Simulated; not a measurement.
TiS in the NiAs-type structure

Level of theory: DFT, PBEsol, scalar-relativistic, collinear spin; plane waves to 420 eV with PAW datasets, Γ-centred 12×12×6 mesh, 0.05 eV Gaussian smearing. The datasets are the program's generated set soft_2.

```
Ti S
1.0
     3.20476    0.00000    0.00000
    -1.60238    2.77541    0.00000
     0.00000    0.00000    6.41268
Ti S
2 2
Direct
  0.00000 0.00000 0.00000
  0.00000 0.00000 0.50000
  0.33333 0.66667 0.25000
  0.66667 0.33333 0.75000
```

The start was a prototype's sites filled with these elements; the Crystallography Open Database holds the compound in this structure.

Magnetic state: non-magnetic, site spin moments none.

The cell has space group P6_3/mmc (read at 0.01 Å). In it the stress is 0.00, 0.00, 0.00, 0.00, 0.00, 0.00 GPa and the largest force component 0.000 eV/Å. Each change below starts from this cell, without further relaxation. Stress is in GPa, positive in compression, in the order xx, yy, zz, yz, xz, xy; energies are counted from the cell above and are free energies with the smearing's entropy, which match forces and stress in a metal.

Problem. One atom was moved along a Cartesian axis, and these forces appeared. Which atom, and about how far?
| atom | Fx (eV/Å) | Fy | Fz |
| --- | --- | --- | --- |
| Ti1 | 0.000 | 0.000 | -0.213 |
| Ti2 | 0.000 | 0.000 | 0.059 |
| S3 | 0.000 | 0.000 | 0.080 |
| S4 | 0.000 | 0.000 | 0.074 |

Solution. Atom 1 (Ti) is moved by 0.02 Å along z; the energy changes by 2.1 meV per cell.

Problem. A single strain component, atoms carried along, gave the stress 0.01, 0.04, 0.03, 1.82, 0.00, 0.00. Which component, and about how large?

Solution. An engineering strain of -1 % in yz; the energy changes by 3.2 meV per cell.

The starting moments died out; a magnetic state reached from other starts isn't excluded. Compounds of this kind are often insulators, so the metal found may come from the functional, which lacks a U or exact exchange, or from the structure. No antiparallel order was tried, and in such compounds it can hold moments and open a gap where a parallel start collapses. The relaxed cell is 6 % smaller in volume than the cell of this structure in the Crystallography Open Database (15.18 Å³/atom, 1963).

Time and hardware: 3 timed runs behind this (inputs of 4 atoms) took 12 to 21 s of wall time each, on 4 threads (processor not recorded). The program was a development build.
